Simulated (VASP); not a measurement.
# SrO: transport in the constant relaxation-time approximation

SrO, Fm-3m (no. 225), 2 atoms in the cell. PBE, Boltzmann transport, constant relaxation time; PAW potentials Sr_sv, O (PBE set).

Dense mesh (KPOINTS_ELPH): 39 × 39 × 39.

## Input

INCAR:
```
PREC = Accurate
ENCUT = 640
EDIFF = 1E-8
LREAL = False
LASPH = True
LWAVE = False
LCHARG = False
ALGO = Normal
NELM = 100
ISMEAR = 0
SIGMA = 0.01
EFERMI = MIDGAP
GGA = PE
ELPH_MODE = TRANSPORT
ELPH_SCATTERING_APPROX = CRTA
TRANSPORT_RELAXATION_TIME = 1E-14
ELPH_ISMEAR = -24
ELPH_SELFEN_TEMPS = 200 300 400 600 800
ELPH_SELFEN_CARRIER_DEN = -1e21 -1e20 -1e19 1e19 1e20 1e21
TRANSPORT_NEDOS = 5001
ELPH_FERMI_NEDOS = 5001
KPAR = 4
ELPH_NBANDS = 24
```

KPOINTS:
```
Automatic mesh
0
Gamma
  12 12 12
  0 0 0
```

KPOINTS_ELPH:
```
Automatic mesh
0
Gamma
  39 39 39
  0 0 0
```

POSCAR:
```
SrO
1.0
    0.0000000000      2.5663000000      2.5663000000
    2.5663000000      0.0000000000      2.5663000000
    2.5663000000      2.5663000000      0.0000000000
Sr O
1 1
Direct
    0.5000000000      0.5000000000      0.5000000000
    0.0000000000      0.0000000000      0.0000000000
```

Commands:
```
cat potpaw_PBE.64/Sr_sv/POTCAR potpaw_PBE.64/O/POTCAR > POTCAR
mpirun -np 4 vasp_std > vasp.out
```

## Result

- Electron mobility at 300 K (cm^2/(V s)): 41
- Hole mobility at 300 K (cm^2/(V s)): 14
- Electrons less holes for that mobility (10^18 cm^-3): 10.00
- Holes less electrons for that mobility (10^18 cm^-3): 10.00
- Seebeck coefficient under electron doping at 300 K (uV/K): -306
- Seebeck coefficient under hole doping at 300 K (uV/K): 514

Transport by carrier density, chemical potential or approximation:

| approximation | T (K) | electrons less holes (cm^-3) | conductivity (S/m) | mobility (cm^2/(V s)) | Seebeck (uV/K) |
|---|---|---|---|---|---|
| CRTA | 300 | -1.00e+21 | 2.09e+05 | 13 | 170.9 |
| CRTA | 300 | -1.00e+20 | 2.18e+04 | 13.6 | 322.3 |
| CRTA | 300 | -1.00e+19 | 2.19e+03 | 13.7 | 514.1 |
| CRTA | 300 | 1.00e+19 | 6.54e+03 | 40.8 | -306.1 |
| CRTA | 300 | 1.00e+20 | 6.03e+04 | 37.6 | -133.5 |
| CRTA | 300 | 1.00e+21 | 5.35e+05 | 33.4 | -35.5 |

Limits: Conductivity, mobility and heat conductivity scale with the typed relaxation time, here the same at all temperatures, so the change of scattering with temperature is missing; mobilities and Seebeck coefficients hold at a net 1e+19 electrons or 1e+19 holes per cm3, the lowest densities typed.

VASP 6.6.1 took 190 s on 4 cores (AMD EPYC 9R45 (Zen 5)), a shared host.
